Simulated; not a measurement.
## B started on a Si site next to an O vacancy in α-quartz SiO2, 71 atoms, charge +1

All numbers come from an electronic-structure code (PAW, plane waves, no spin–orbit coupling) at the single k point (¼, ¼, ¼) without its symmetry partners. The atoms were relaxed with PBEsol in a fixed cell; other functionals are single points on those atoms unless said otherwise. The valence top and gap of the host come from its small cell on a dense mesh, with the band extrema sought between the mesh points, lined up by the mean potential, PBEsol gap 5.72 eV, HSE06 gap 7.67 eV. The charge correction uses an assumed dielectric constant of 4.5.

Cell: a = 9.902 Å, b = 9.902 Å, c = 10.886 Å, α = 90.00°, β = 90.00°, γ = 120.00°.

Nearest atoms after relaxation, from the placed atom (for vacancies from the middle of the vacant sites): O at 1.37 Å, O at 1.37 Å, O at 1.37 Å, Si at 2.85 Å, Si at 2.86 Å, Si at 2.91 Å, O at 3.46 Å, O at 3.52 Å.

Chemical potentials μ are those of reference phases of the elements at zero temperature by the same functional (the usual solids, diamond for C, grey Sn, and the molecules H2, N2, O2, F2, Cl2, Br2 and S8).

```
functional  E(defect) − E(host) − Σ nμ + q·E_VBM (eV)  monopole (eV)  alignment (eV)  formation energy at E_F = VBM (eV)  moment (μB)             wall time, shared host
    PBEsol                                       3.73           0.47           -0.43                                3.77  0 (no spin)  59 s on NVIDIA GB300 (relaxation)
     HSE06                                       2.76           0.47           -0.43                                2.80  0 (no spin)               27 s on NVIDIA GB300
```

HSE06 one-electron levels near the gap (the ten most localised at most), from the host's valence top, not corrected for the charge's images:

```csv
level (eV),spin,filling,atoms sharing it,element of the atom with most weight
-0.11,both,2.00,27.3,spread
-0.04,both,2.00,31.2,spread
-0.01,both,2.00,22.6,spread
0.08,both,2.00,28.5,spread
0.12,both,2.00,30.9,spread
0.17,both,2.00,26.4,spread
0.23,both,2.00,23.2,spread
0.28,both,2.00,28.5,spread
0.30,both,2.00,24.1,spread
0.39,both,2.00,13.5,O
```

All elements are taken at their own reference at once; growth conditions shift these energies, within the limits that competing phases set.

One k point and a cell of this size can leave errors of several tenths of an eV in such numbers.
